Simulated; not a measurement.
## Pressure against volume in Si3As2

The cell was found from a proposed guess, not taken from experiment.

Method: DFT PBE, scalar-relativistic, plane waves, PAW. Settings of the last relaxation (10-atom cell): 420 eV, 12×12×2 k points, Gaussian smearing of 0.02 eV, no spin polarisation.

```yaml
crystal:
  lattice:
    - [3.74212, 0.00000, 0.00000]
    - [-1.87106, 3.24077, 0.00000]
    - [0.00000, 0.00000, 20.40304]
  atoms:
    - { symbol: Si, position: [0.33333, 0.66667, 0.52057] }
    - { symbol: Si, position: [0.66667, 0.33333, 0.47943] }
    - { symbol: Si, position: [0.66667, 0.33333, 0.36419] }
    - { symbol: Si, position: [0.33333, 0.66667, 0.63581] }
    - { symbol: Si, position: [0.00000, 0.00000, 0.05728] }
    - { symbol: Si, position: [0.00000, 0.00000, 0.94272] }
    - { symbol: As, position: [0.00000, 0.00000, 0.68887] }
    - { symbol: As, position: [0.00000, 0.00000, 0.31113] }
    - { symbol: As, position: [0.33333, 0.66667, 0.11009] }
    - { symbol: As, position: [0.66667, 0.33333, 0.88991] }
```

The cell was set to several volumes, with shape and atoms relaxed at each where symmetry leaves them free. Pressure is positive in compression, and energies count from the lowest row.

| row | V (Å³/atom) | P (GPa) | ΔE (meV/atom) | gap on mesh (eV) |
| --- | --- | --- | --- | --- |
| 1 | 21.774 | 2.18 | 12.8 | 0.09 |
| 2 | 22.517 | 1.11 | 5.3 | 0.32 |
| 3 | 23.259 | ? | ? | ? |
| 4 | 24.001 | 0.15 | 0.3 | 0.72 |
| 5 | 24.743 | 0.00 | 0.0 | 0.88 |
| 6 | 25.486 | -0.05 | 0.1 | 1.01 |
| 7 | 26.228 | -0.06 | 0.4 | 1.10 |
| 8 | 27.218 | -0.07 | 0.8 | 1.18 |

Question: Find B = −V·ΔP/ΔV from rows 4 and 6 and from rows 1 and 2, and from the two its slope B′ and its value B0 at zero pressure.

Answer: Rows 4 and 6 give −(24.001 + 25.486)/2 × (-0.05 − (0.15))/(25.486 − 24.001) = 3.3 GPa at a mean pressure of 0.05 GPa. Rows 1 and 2 give −(21.774 + 22.517)/2 × (1.11 − (2.18))/(22.517 − 21.774) = 31.9 GPa at a mean pressure of 1.65 GPa. So B′ = (31.9 − 3.3)/(1.65 − (0.05)) = 17.88 and B0 = 3.3 − 17.88 × (0.05) = 2.4 GPa. A third-order Birch–Murnaghan fit to all the energies gives B0 = 5.0 GPa and B′ = 27.9.

Question: Estimate the pressure and energy of row 3.

Answer: From row 5, V0 = 24.743 × (1 + (0.00)/2.4) = 24.743 Å³/atom. Murnaghan's form P = (B0/B′)·[(V0/V)^B′ − 1] gives (2.4/17.88) × [(24.743/23.259)^17.88 − 1] = 0.27 GPa; the computed pressure is 0.48 GPa, so the estimate is off by -0.21 GPa. The work of compression from row 4, with the mean of the two pressures, gives ΔE = 0.3 + (0.27 + 0.15)/2 × (24.001 − 23.259)/160.2 × 1000 = 1.3 meV/atom (1 eV/Å³ = 160.2 GPa); the computed value is 1.7 meV/atom. Its gap on the mesh is 0.53 eV.

No dispersion correction is applied, so the spacing and binding between layers, chains or molecules are poorly described. Kohn–Sham gaps at this level usually fall short of measured ones. All volumes keep the k mesh of the relaxed cell. A later test with randomly moved atoms came back to the same energy, though modes that don't fit the test's cell weren't probed.

Wall time of the runs with 10 atoms in the input, where recorded: PBE cell relaxation (2 runs), 34 to 87 s each; PBE fixed-volume relaxation (7 runs), 2.3 to 3.2 min each. They ran on one thread of Intel Xeon Platinum 8259CL (Skylake/Cascade Lake). Launch command: `dft run input.yaml --threads 1 --pin off --max-ram 2560MiB --backend cpu --events-out ev --progress --plain --runs-dir out`. Each time covers all that its run computed. The hosts were shared, so the times are rough. The program was a development build.
